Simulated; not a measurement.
# 5 guesses for BeCd₂S₃ and where they end

The calculation used DFT PBE, scalar-relativistic, plane waves, PAW. All cells share a 420 eV cutoff and Γ-centred k meshes spaced about 0.3 Å⁻¹ or finer (0.25 for metals, 2π included). No spin polarisation in the final relaxations.

Each guess was relaxed in cell and atoms at zero pressure, within the symmetry of its start. All energies are static (0 K, no zero-point motion). Coordination counts S atoms around Be and Cd (those within 1.25 times the shortest such distance or 1.15 times the sum of covalent radii; a plus sign parts nearer from farther groups).

```tsv
guess	made from	start group	V start (Å³/atom)	end group	V end (Å³/atom)	coordination at the end	gap on mesh (eV)	E over the lowest end (meV/atom)
1	a cell proposed by chemical analogy	Imm2	20.0	Imm2	21.5	Be 4, Cd 4	1.67	29
2	a cell proposed by chemical analogy	Cmc2_1	20.0	Cmc2_1	21.4	Be 4, Cd 4	1.97	0
3	a cell proposed by chemical analogy	I-4m2	20.0	I-4m2	21.6	Be 4, Cd 4	1.61	64
4	a cell proposed by chemical analogy	P3m1	20.0	P3m1	21.9	Be 1+3, Cd 4	1.54	110
5	a cell proposed by chemical analogy	Cc	20.0	?	?	?	?	?
```

Guess 5 as it starts:

```cif
data_structure
_symmetry_space_group_name_H-M 'Cc'
_symmetry_Int_Tables_number 9
_cell_length_a 6.6500
_cell_length_b 11.5200
_cell_length_c 6.6500
_cell_angle_alpha 90.000
_cell_angle_beta 109.400
_cell_angle_gamma 90.000
_cell_volume 480.52
loop_
_atom_site_label
_atom_site_type_symbol
_atom_site_symmetry_multiplicity
_atom_site_Wyckoff_symbol
_atom_site_fract_x
_atom_site_fract_y
_atom_site_fract_z
_atom_site_occupancy
Be1 Be 4 a 0.00000 0.91670 0.50000 1
Cd1 Cd 4 a 0.00000 0.58330 0.50000 1
Cd2 Cd 4 a 0.50000 0.75000 0.50000 1
S1 S 4 a 0.62500 0.91670 0.37500 1
S2 S 4 a 0.62500 0.58330 0.37500 1
S3 S 4 a 0.12500 0.75000 0.37500 1
```

Question: Fill in the missing row: what does this guess relax into, and where does it rank?

Answer: It ends in Be and Cd ordered on zinc blende sites, space group Cc (No. 9), with a = 6.762 Å, b = 11.931 Å, c = 6.680 Å, β = 107.9°, 21.4 Å³/atom and a gap of 1.82 eV; its coordination is Be 4, Cd 4. It lies 16 meV/atom over the lowest end, above guess 2 and below guess 1. Counting S atoms around Be and Cd, this end and the lowest (guess 2) both have Be 4, Cd 4.

```yaml
crystal:
  lattice:
    - [3.38104, -5.96569, 0.00000]
    - [3.38104, 5.96569, 0.00000]
    - [-2.05158, 0.00000, 6.35742]
  atoms:
    - { symbol: Be, position: [0.07192, 0.92066, 0.49370] }
    - { symbol: Be, position: [0.92066, 0.07192, 0.99370] }
    - { symbol: Cd, position: [0.40939, 0.58100, 0.49835] }
    - { symbol: Cd, position: [0.76345, 0.24304, 0.49944] }
    - { symbol: Cd, position: [0.58100, 0.40939, 0.99835] }
    - { symbol: Cd, position: [0.24304, 0.76345, 0.99944] }
    - { symbol: S, position: [0.75304, 0.58245, 0.39674] }
    - { symbol: S, position: [0.03873, 0.16058, 0.33874] }
    - { symbol: S, position: [0.33730, 0.88843, 0.39803] }
    - { symbol: S, position: [0.58245, 0.75304, 0.89674] }
    - { symbol: S, position: [0.16058, 0.03873, 0.83874] }
    - { symbol: S, position: [0.88843, 0.33730, 0.89803] }
```

The zero of energy is the elements' standard structures at the same level; no fitted shifts are applied.

Question: Is the lowest end bound against the elements?

Answer: Yes: its formation energy is −0.768 eV/atom. A negative formation energy is needed for stability but isn't enough: competing phases decide.

Kohn–Sham gaps at this level usually fall short of measured ones. The reference form of S is held partly by dispersion forces, which this level lacks. With atoms moved at random, Cmc2_1, Cc and Imm2 came back. Without a clear test, and held by symmetry: I-4m2 and P3m1. A lower structure may well exist outside this small set. Some candidate types were left out of the draw beforehand, so a known form may be missing.

Time and hardware: 10 of the runs behind this (PBE cell relaxation; inputs of 6 to 12 atoms) took 18 s to 5.8 min of wall time each (median 75 s), on one thread of Intel Xeon at 2.7 GHz. Launch command: `dft run input.yaml --threads 1 --pin off --max-ram 2560MiB --backend cpu --events-out ev --progress --plain --runs-dir out`. The hosts were shared with other jobs. The program was a development build.
